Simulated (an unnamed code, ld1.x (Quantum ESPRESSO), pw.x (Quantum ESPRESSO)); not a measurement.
From atom to crystal: RRKJ potential for Ti

```json
{"Element": "titanium", "Generator": "ld1.x (Quantum ESPRESSO) 7.5", "Type": "norm-conserving RRKJ (Kleinman–Bylander form)", "Functional": "PBE", "Relativity": "scalar-relativistic", "Frozen core": "[Ar]", "Valence charge": "4", "Reference configuration": "3d2 4s2 4p0", "Partial waves": "4s (bound): rc 2.75 bohr; 3d (bound): rc 1.60 bohr; 4f channel at 0.05 Ry: rc 2.95 bohr; 4p (bound, empty): rc 3.90 bohr", "Local potential": "the p channel", "Core correction": "Bessel-smoothed model core inside 0.70 bohr", "rho0": "0.001"}
```

Crystal test: sc Ti in pw.x 7.5, no spin, 12³ k-points, Fermi–Dirac smearing 0.01 Ry, cutoffs 85/340 Ry. The reference is all-electron LAPW (unnamed code) with the same functional, mesh and smearing; V0 and B0 come from Birch–Murnaghan fits to the pressures at five volumes. Errors are pseudo minus all-electron; Δ is the rms difference of the E(V) curves that follow from these fits, minima aligned, over ±6 % about the mean V0. Mesh and smearing are coarse, so the numbers serve the comparison and aren't converged zero-temperature values; the lattice is a test structure that the element need not adopt.

All-electron: a0 = 2.647 Å (V0 = 18.54 Å³/atom), B0 = 76.8 GPa.

**Question.** How far does the potential miss the all-electron equation of state?

**Answer.** mean pressure error (GPa): +9.06. The pressure does not cross zero within the volumes sampled, so no fit is given. The largest radius (3.90 bohr) exceeds half the bond length (2.50 bohr), so the spheres overlap, which is one possible source of error among others. This is a poor potential for the solid. Note: ghost state, extra bound levels that the all-electron valence spectrum of the same l lacks: s at -3.5 eV. A true bound ghost makes a file unfit for plane-wave use. Atomic configuration tests: 2 of 7 tests not solved or not reliable. The logarithmic derivative shows an extra or strongly shifted pseudo pole above the reference energy (s near -0.27 Ry).

```tsv
V (Å³/atom)	P all-electron (GPa)	P pseudo (GPa)
17.661	4.04	14.68
18.126	1.79	11.58
18.591	-0.22	8.78
19.056	-2.02	6.26
19.521	-3.63	3.98
```

**Question.** At the middle volume, how do free energy and pressure move when the wave cutoff is lowered (ecutrho kept at four times it)?

**Answer.**

| cutoff (Ry) | shift of F (meV/atom) | shift of P (GPa) |
| --- | --- | --- |
| 38 | +4431.0 | -106.33 |
| 51 | +515.2 | -28.24 |
| 68 | +4.2 | -0.72 |

Input at the middle volume:

```
&control
  calculation='scf', prefix='x', pseudo_dir='./', outdir='./tmp', tstress=.true., disk_io='none'
/
&system
  ibrav=0, nat=1, ntyp=1, ecutwfc=85, ecutrho=340, nbnd=9,
  occupations='smearing', smearing='fd', degauss=0.01
/
&electrons
  conv_thr=1e-09, mixing_beta=0.4, electron_maxstep=70
/
ATOMIC_SPECIES
Ti 1.0 Ti.UPF
CELL_PARAMETERS angstrom
  2.64911564 0.00000000 0.00000000
  0.00000000 2.64911564 0.00000000
  0.00000000 0.00000000 2.64911564
ATOMIC_POSITIONS crystal
Ti 0.0000 0.0000 0.0000
K_POINTS automatic
12 12 12 0 0 0
```

```bash
pw.x < Ti.scf.in > Ti.scf.out
```

Lines of the output:

```
Message from routine setup:
     using ibrav=0 with symmetry is DISCOURAGED, use correct ibrav instead
     lattice parameter (alat)  =       5.0061  a.u.
     unit-cell volume          =     125.4583 (a.u.)^3
     number of electrons       =         4.00
     number of Kohn-Sham states=            9
     kinetic-energy cutoff     =      85.0000  Ry
     charge density cutoff     =     340.0000  Ry
     scf convergence threshold =      1.0E-09
     Exchange-correlation= PBE
     number of k points=    84  Fermi-Dirac smearing, width (Ry)=  0.0100
     iteration #  1     ecut=    85.00 Ry     beta= 0.40
     total energy              =     -20.84447036 Ry
     estimated scf accuracy    <       0.00386700 Ry
     iteration #  2     ecut=    85.00 Ry     beta= 0.40
     total energy              =     -20.84466681 Ry
     estimated scf accuracy    <       0.00144008 Ry
     iteration #  3     ecut=    85.00 Ry     beta= 0.40
     total energy              =     -20.84468448 Ry
     estimated scf accuracy    <       0.00000298 Ry
     iteration #  4     ecut=    85.00 Ry     beta= 0.40
     total energy              =     -20.84468491 Ry
     estimated scf accuracy    <       0.00000054 Ry
     iteration #  5     ecut=    85.00 Ry     beta= 0.40
     total energy              =     -20.84468476 Ry
     estimated scf accuracy    <       0.00000025 Ry
     iteration #  6     ecut=    85.00 Ry     beta= 0.40
     total energy              =     -20.84468483 Ry
     estimated scf accuracy    <       0.00000002 Ry
     iteration #  7     ecut=    85.00 Ry     beta= 0.40
     total energy              =     -20.84468483 Ry
     estimated scf accuracy    <          1.3E-09 Ry
     iteration #  8     ecut=    85.00 Ry     beta= 0.40
     the Fermi energy is     7.6683 ev
!    total energy              =     -20.84468483 Ry
     estimated scf accuracy    <          1.9E-12 Ry
     smearing contrib. (-TS)   =      -0.01039188 Ry
     The total energy is F=E-TS. E is the sum of the following terms:
     one-electron contribution =       5.45150984 Ry
     hartree contribution      =       0.40367313 Ry
     xc contribution           =     -17.62119279 Ry
     ewald contribution        =      -9.06828313 Ry
     convergence has been achieved in   8 iterations
          total   stress  (Ry/bohr**3)                   (kbar)     P=       87.83
     Message from routine punch:
     Nothing written, as per user request (disk_io='none')
```

The run at the middle volume (84 k-points, 8 iterations) took about 12 s on one core of a shared host (Neoverse-V1, 32 threads, 247 GiB, load 18).
